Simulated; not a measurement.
An input:

```yaml
crystal:
  lattice:
    - [0.0, 2.1385113409, 2.1385113409]
    - [2.1385113409, 0.0, 2.1385113409]
    - [2.1385113409, 2.1385113409, 0.0]
  atoms:
    - { symbol: Ge, position: [0.0, 0.0, 0.0] }
hamiltonian:
  xc: pbe
  pseudopotentials:
    kind: paw
    paw:
      Ge: "pseudopotentials/Ge.paw"
basis:
  ecutwfc: 420
  fft_grid_basis: typed
kpoints:
  mp_grid: { grid: [21, 21, 21], shift: [0, 0, 0] }
magnetization:
  spin_polarized: false
scf:
  occupations: { method: fermi_dirac, width: 0.1 }
```

Output

```
Engine: dft, x86_64-unknown-linux-gnu
Pseudopotentials: kind: paw
Pseudopotential: Ge, paw, valence charge 14, recommended cutoff 420 eV (normal) 
Functional definition: PBE
  parameter kappa = 0.804
  parameter beta = 0.06672455060314922
  exchange = pbe_x(kappa = kappa, mu = beta*pi^2/3)
  correlation = pbe_c(beta = beta)
Crystal: 1 atoms, lattice volume = 19.560 Å³
Basis set: ecut = 420 eV, 387 PW (Γ)
Bands: 11, of which v1, the nominal top of the filled ones, is band 7 counted from 1 (6 counted from 0)
Symmetry: 48 space group operations
Space group: Fm-3m (ITA 225), of the structure as read, at distance tolerance 2.7e-5 Å
k-points: 286 of 9261
Non-local potential: Ge, projectors of the file, l = 0: 2, l = 1: 2, l = 2: 3, l = 3: 1
PAW form: soft (Blöchl's): semilocal exchange-correlation on the pseudo side does not see the compensation charge
PAW one-centre angular grid: Ge, 590 points (default); XC on 64 Gauss nodes
Initial density: superposition of atomic densities (neutral atoms: chi_scale 0, normalization atom), corrected by the library's trained network
Initial wavefunctions: pseudopotential atomic-orbital guess
Functional: x = pbe(κ = 0.804, μ = 0.2195149727645171), c = pbe(β = 0.06672455060314922)
SCF iter   1: F=—  HF=-4294.660409 eV  |F-HF|=—  |Δ(HF+E_count)|=         —  Δρ=8.27e-4  dr2=1.22e-4  ethr=1.77e-3  ⟨swp⟩=5.0  Hψ=17816  notcnv=0
SCF iter   2: F=—  HF=-4294.660248 eV  |F-HF|=—  |Δ(HF+E_count)|=   1.61e-4  Δρ=5.41e-4  dr2=4.24e-5  ethr=8.71e-7  ⟨swp⟩=2.0  Hψ=7182  notcnv=0
SCF iter   3: F=—  HF=-4294.660259 eV  |F-HF|=—  |Δ(HF+E_count)|=   1.12e-5  Δρ=2.24e-4  dr2=8.54e-6  ethr=3.03e-7  ⟨swp⟩=2.0  Hψ=4541  notcnv=0
SCF iter   4: F=—  HF=-4294.660264 eV  |F-HF|=—  |Δ(HF+E_count)|=   4.47e-6  Δρ=3.35e-5  dr2=2.12e-7  ethr=6.10e-8  ⟨swp⟩=1.2  Hψ=3309  notcnv=0
iter 5 did not close the SCF: its close was put off for the readings that it lacked (scf_convergence_deferred on its scf_iter line)
SCF iter   5: F=-4294.660264 eV  HF=-4294.660264 eV  |F-HF|=1.68e-8  |Δ(HF+E_count)|=   1.50e-7  Δρ=9.28e-6  dr2=1.59e-8  ethr=1.52e-9  ⟨swp⟩=2.0  Hψ=5065  notcnv=0
SCF iter   6: F=-4294.660264 eV  HF=-4294.660264 eV  |F-HF|=4.91e-11  |Δ(HF+E_count)|=   5.28e-9  Δρ=4.40e-7  dr2=3.03e-11  ethr=1.14e-10  ⟨swp⟩=1.0  Hψ=9392  notcnv=0
SCF 1 converged in 6 iterations: F = -4294.660264 eV  dr2 = 3.03e-11
SCF converged after 6 iterations
Free energy (F): -4294.660264 eV
Harris-Foulkes:  -4294.660264 eV  (|F-HF|=4.91e-11)
Internal energy: -4294.643998 eV  (E = F + TS)
E sigma→0 (E₀):  -4294.652131 eV
Entropy (-TS):   -0.016266 eV (-16.266 meV/atom)
Fermi energy:    10.670507 eV
--- Per-component energies (eV) ---
  E_band       = -119.616765
  E_kinetic    = 109.761160
  E_local      = -2155.817776  (includes V_loc(G=0)·N_el)
  E_nonlocal   = 414.616826
  E_hartree    = 940.684291
  E_xc         = -75.463301
  E_vxc        = -64.306379  (∫ρ·V_xc dr)
  E_paw        = -2015.691317  (= ΣΔE_a)
  E_vpaw       = -305.239206  (= ΣTr[D̂ρ^β])
  E_aug_tail   = 0.000222  (compensation charges beyond the density's cutoff)
  E_ewald      = -1512.734102
  E_smearing   = -0.016266  (= −TS)
  E_closure    = -0.000000  (closes the sum)
  Σ components = -4294.660264   (vs F -4294.660264, Δ=0.00e0)
```

Command:

```sh
dft run input.yaml --threads 1 --pin off --max-ram 3584MiB --backend cpu --events-out ev --progress --plain --runs-dir out
```

On 1 thread of Intel(R) Xeon(R) Platinum 8259CL CPU @ 2.50GHz (Skylake/Cascade Lake) (shared host) this took about 5.3 s of wall time and 5.3 s of CPU time.
